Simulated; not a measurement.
CrN:

```
Cr N
1.0
     2.50869    0.00000    0.00000
     0.00000    2.50869    0.00000
     0.00000    0.00000    2.50869
Cr N
1 1
Cartesian
  1.2543 1.2543 1.2543
  0.0000 0.0000 0.0000
```

The cell was built by a generator and needn't be a form met in nature.

- Program: an electronic-structure code
- Task: single point
- Functional: PBE
- Potentials or basis: built-in PAW
- Cutoff: 420 eV (not typed: the program's choice for these potentials)
- k mesh: 11 × 11 × 11
- Occupations: fermi-dirac, width 0.05 eV
- Spin: collinear spin, ferromagnetic start
- Starting moments: [3.0, 0.0] μB

On this cell: pressure -0.2 GPa; largest force zero by symmetry; net moment 0.86 μB per cell; site moments Cr +0.88; N -0.13 μB; band gap on the k mesh none (metal or under the smearing width).

The same run follows on a disturbed copy (atoms moved at random, drawn with an rms of 0.05 Å):

```
Cr N
1.0
     2.50869    0.00000    0.00000
     0.00000    2.50869    0.00000
     0.00000    0.00000    2.50869
Cr N
1 1
Direct
  0.49914 0.50196 0.49693
  0.01327 0.00549 0.00140
```

Problem. What does the disturbed cell give?

Solution. The energy (extrapolated to zero smearing) moves by -0.2 meV/atom; pressure 0.0 GPa; largest force 0.021 eV/Å; net moment 0.86 μB per cell; site moments Cr +0.87; N -0.13 μB; band gap on the k mesh none (metal or under the smearing width).

Forces on the atoms (eV/Å):
```
Cr  -0.020 -0.005 -0.006
N    0.020  0.005  0.006
```

Stress tensor (GPa, compression positive):
```
 0.16  0.14  0.17
 0.14 -0.07  0.04
 0.17  0.04 -0.06
```

Caveats: a cell with one magnetic atom can't hold antiferromagnetic order, which such compounds often take.

Of two timed runs behind this (PBE single point; inputs of 2 atoms), the shorter took 2.6 s of wall time and the longer 30 s, on one thread of Intel Xeon at 2.3 GHz. Launch command: `dft run input.yaml --threads 1 --pin off --max-ram 3584MiB --backend cpu --events-out ev --progress --plain --runs-dir out`. The hosts were shared, and the program was a development build.
